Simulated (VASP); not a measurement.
# Be, density of states at the Fermi level: which settings are enough?

Be, P6_3/mmc (no. 194), 2 atoms in the cell. PBE, density of states on a second, denser mesh; PAW potentials Be (PBE set). VASP 6.6.1.

Wanted: states at the Fermi level within 5 %; Fermi level on the dense mesh within 0.02 eV.

States at the Fermi level: still moves by 1.7 % in the last step of the KSPACING_OPT series, so the true value can lie outside the tolerance.

POSCAR:
```
Be
1.0
    2.2853000000      0.0000000000      0.0000000000
   -1.1426500000      1.9791278553      0.0000000000
    0.0000000000      0.0000000000      3.5842000000
Be
2
Direct
    0.6666666667      0.3333333333      0.7500000000
    0.3333333333      0.6666666667      0.2500000000
```

The series start from KSPACING_OPT: 0.14; k mesh: 12 × 12 × 7; Cutoff ENCUT (eV): 400; NEDOS: 3001; KPOINTS_OPT_MODE: 1. Each series keeps the choices made before it, and each single choice may use up half of a tolerance.

## KSPACING_OPT

| KSPACING_OPT | States at the Fermi level (states/eV/atom) | Fermi level on the dense mesh (eV) | Time (s) |
|---|---|---|---|
| 0.4 | 0.0144 | 7.470 | 2.5 |
| 0.28 | 0.0432 | 6.773 | 3.1 |
| 0.2 | 0.0494 | 6.773 | 3.9 |
| 0.14 | 0.0588 | 6.804 | 6.6 |
| 0.1 | 0.0611 | 6.832 | 14 |
| 0.075 | 0.0625 | 6.835 | 34 |
| 0.06 (reference) | 0.0636 | 6.839 | 74 |

## k mesh

| k mesh | States at the Fermi level (states/eV/atom) | Fermi level on the dense mesh (eV) | Time (s) |
|---|---|---|---|
| 6 × 6 × 3 | 0.0625 | 6.832 | 30 |
| 8 × 8 × 4 | 0.0625 | 6.835 | 31 |
| 10 × 10 × 6 | 0.0625 | 6.835 | 32 |
| 12 × 12 × 7 | 0.0625 | 6.835 | 34 |
| 15 × 15 × 8 (reference) | 0.0625 | 6.835 | 36 |

## Cutoff ENCUT (eV)

| Cutoff ENCUT (eV) | States at the Fermi level (states/eV/atom) | Fermi level on the dense mesh (eV) | Time (s) |
|---|---|---|---|
| 250 | 0.0625 | 6.835 | 20 |
| 300 | 0.0625 | 6.833 | 24 |
| 350 | 0.0625 | 6.833 | 25 |
| 400 | 0.0625 | 6.832 | 30 |
| 500 | 0.0625 | 6.831 | 44 |
| 600 | 0.0625 | 6.831 | 48 |
| 750 (reference) | 0.0625 | 6.831 | 53 |

## NEDOS

| NEDOS | States at the Fermi level (states/eV/atom) | Fermi level on the dense mesh (eV) | Time (s) |
|---|---|---|---|
| 301 | 0.0611 | 6.837 | 18 |
| 1001 | 0.0624 | 6.836 | 18 |
| 3001 | 0.0625 | 6.835 | 20 |
| 9001 (reference) | 0.0625 | 6.835 | 19 |

## KPOINTS_OPT_MODE

| KPOINTS_OPT_MODE | States at the Fermi level (states/eV/atom) | Fermi level on the dense mesh (eV) | Time (s) |
|---|---|---|---|
| 1 | 0.0611 | 6.837 | 18 |
| 2 | 0.0611 | 6.837 | 27 |

## Question

The rows run from the loosest to the tightest (no order: KPOINTS_OPT_MODE). For each series: choose the loosest value from which every tighter one stays within half of the tolerance; where there is no order, keep the first row unless others stay within half of the tolerance and take at least 30 % less time, and then take the fastest.

## Answer

- KSPACING_OPT: 0.075
- k mesh: 6 × 6 × 3
- Cutoff ENCUT (eV): 250
- NEDOS: 301
- KPOINTS_OPT_MODE: 1

## All choices together

| Input | States at the Fermi level (states/eV/atom) | Fermi level on the dense mesh (eV) | Time (s) |
|---|---|---|---|
| program defaults, k points 0.5 per Å apart (naive) | 0.1875 | 7.257 | 0.7 |
| chosen settings | 0.0611 | 6.837 | 18 |
| reference settings throughout | 0.0635 | 6.838 | 111 |

The tolerance is met.

## The input

INCAR:
```
PREC = Accurate ; ENCUT = 250
EDIFF = 1E-6 ; ISMEAR = -5
SIGMA = 0.05 ; LASPH = True
LREAL = False ; ALGO = Normal
NELM = 120 ; LWAVE = False
LCHARG = False ; NBANDS = 11
KPAR = 2 ; GGA = PE
NEDOS = 301 ; KSPACING_OPT = 0.075
KPOINTS_OPT_MODE = 1
```

KPOINTS:
```
Automatic mesh
0
Gamma
  6 6 3
  0 0 0
```

Commands:
```
cat potpaw_PBE.64/Be/POTCAR > POTCAR
mpirun -np 2 vasp_std > vasp.out
```

The chosen input took VASP 6.6.1 18 s on 2 cores (AMD EPYC 9R45 (Zen 5)), a shared host.

## An input that fails: no diagonalisation on the second mesh

It runs to its end, but against the unchanged starting input it is off by 102 % in the states at the Fermi level, 13.614 eV in the Fermi level on the dense mesh.

Changes against the starting input:
```
- KPOINTS_OPT_MODE = 1
+ KPOINTS_OPT_MODE = 0
```
